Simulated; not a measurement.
## Mg$_{5}$ZnTe$_{6}$ (C2)

Theory: DFT PBE, scalar-relativistic, plane waves, PAW.

Plane waves to 420 eV, a k mesh through Γ of 8×8×2 on the computed 12-atom cell and Gaussian smearing (0.02 eV); no spin polarisation.

The structure is relaxed at this level of theory with its symmetry kept, and needn't be the ground state of this composition.

```cif
data_structure
_symmetry_space_group_name_H-M 'C2'
_symmetry_Int_Tables_number 5
_cell_length_a 7.2406
_cell_length_b 4.3335
_cell_length_c 20.5859
_cell_angle_alpha 90.000
_cell_angle_beta 94.440
_cell_angle_gamma 90.000
_cell_volume 643.98
loop_
_atom_site_label
_atom_site_type_symbol
_atom_site_symmetry_multiplicity
_atom_site_Wyckoff_symbol
_atom_site_fract_x
_atom_site_fract_y
_atom_site_fract_z
_atom_site_occupancy
Mg1 Mg 4 c 0.06920 0.98069 0.33434 1
Mg2 Mg 2 a 0.50000 0.46410 0.00000 1
Mg3 Mg 4 c 0.03605 0.96516 0.16713 1
Zn1 Zn 2 b 0.50000 0.75688 0.50000 1
Te1 Te 4 c 0.38735 0.96876 0.25061 1
Te2 Te 4 c 0.26842 0.01114 0.58337 1
Te3 Te 4 c 0.31575 0.96368 0.91644 1
```

| Property | Result |
| --- | --- |
| Space group | C2 (No. 5) |
| Volume per atom | 26.83 Å³ |
| Formation energy from the elements' standard states (uncorrected) | -0.731 eV/atom |
| Kohn–Sham band gap | 0.88 eV |
| Orbital (Löwdin) character of the top 1 eV of the valence band | Te 5p 95 % |
| Orbital (Löwdin) character of the lowest 1 eV of the conduction band | Mg 3s 44 %, Te 5p 22 %, Zn 4s 17 %, unprojected 14 % |

Spin-orbit coupling is left out, which matters for the bands of heavy elements.

The cell was found from a structure generator's guess, not taken from experiment. Kohn–Sham gaps at this level usually fall short of measured ones. Löwdin shares on free-atom orbitals overweight diffuse shells in the empty bands.

Wall times with 12 atoms in the input, where recorded: PBE cell relaxation, 8.8 min; PBE single point, 15 min. They ran on one thread of Arm Neoverse V2. Launch command: `dft run input.yaml --threads 1 --pin off --max-ram 2560MiB --backend cpu --events-out ev --progress --plain --runs-dir out`. The times give a sense of scale, and aren't a controlled comparison. The hosts were shared, and the program was a development build.
